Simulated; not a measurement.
5 guesses for CuW and where they end

Level of theory: DFT PBE, scalar-relativistic, plane waves, PAW. All cells share a 420 eV cutoff and Γ-centred k meshes spaced at most about 0.3 Å⁻¹ (about 0.25 or finer for metals, 2π included). No spin polarisation in the final relaxations.

Each guess was relaxed in cell and atoms at zero pressure, within the symmetry of its start. All energies are static (0 K, no zero-point motion). Coordination counts all near atoms (those within 1.25 times the shortest distance at each site; a plus sign parts nearer from farther groups).

```tsv
guess	made from	start group	V start (Å³/atom)	end group	V end (Å³/atom)	coordination at the end	gap on mesh (eV)	E over the lowest end (meV/atom)
1	CoPt type	P4/mmm	15.1	P4/mmm (CuAu (L1_0))	14.1	Cu 12, W 12	0	0
2	SiRu type	Pm-3m	13.1	?	?	?	?	?
3	random cell	P6_3/mmc	16.5	P6_3/mmc (nickel arsenide)	16.5	Cu 6, W 8	0	875
4	CrC type	P-6m2	12.2	P-6m2	14.4	Cu 12, W 12	0	56
5	ZnTe type	Fm-3m	17.1	Fm-3m (rock salt)	15.4	Cu 6, W 6	0	914
```

Guess 2 as it starts:

```cif
data_structure
_symmetry_space_group_name_H-M 'Pm-3m'
_symmetry_Int_Tables_number 221
_cell_length_a 2.9675
_cell_length_b 2.9675
_cell_length_c 2.9675
_cell_angle_alpha 90.000
_cell_angle_beta 90.000
_cell_angle_gamma 90.000
_cell_volume 26.13
loop_
_atom_site_label
_atom_site_type_symbol
_atom_site_symmetry_multiplicity
_atom_site_Wyckoff_symbol
_atom_site_fract_x
_atom_site_fract_y
_atom_site_fract_z
_atom_site_occupancy
Cu1 Cu 1 b 0.50000 0.50000 0.50000 1
W1 W 1 a 0.00000 0.00000 0.00000 1
```

Problem. Predict the end of this guess and its energy over the lowest end.

Solution. It ends in the caesium chloride type, space group Pm-3m (No. 221), with a = 3.035 Å, 14.0 Å³/atom and no gap. It lies 247 meV/atom over the lowest end, above guess 4 and below guess 3. Counting all near atoms, this end has Cu 8+6, W 8+6 and the lowest (guess 1) has Cu 12, W 12.

```
Cu W
1.0
     3.03524    0.00000    0.00000
     0.00000    3.03524    0.00000
     0.00000    0.00000    3.03524
Cu W
1 1
Cartesian
  1.5176 1.5176 1.5176
  0.0000 0.0000 0.0000
```

Energies over the elements count from the elements' standard structures at the same level, with no fitted energy shifts.

Problem. Is the lowest end bound against the elements?

Solution. No: its formation energy is +0.37 eV/atom. A positive value: parting into the elements would lower its energy.

Spin–orbit coupling, which can matter for W, is left out. Cells relaxed within their symmetry can be saddle points. A lower structure may well exist outside this small set. Some structure types and database cells were kept out of the candidates from the start, so a known form may be missing.

Cost: 5 of the runs behind this (PBE cell relaxation; inputs of 2 to 4 atoms) took 29 s to 2.2 min of wall time each (median 73 s), on one thread of Intel Xeon Platinum 8259CL (Skylake/Cascade Lake). Launch command: `dft run input.yaml --threads 1 --pin off --max-ram 2560MiB --backend cpu --events-out ev --progress --plain --runs-dir out`. The hosts were shared, and the program was a development build.
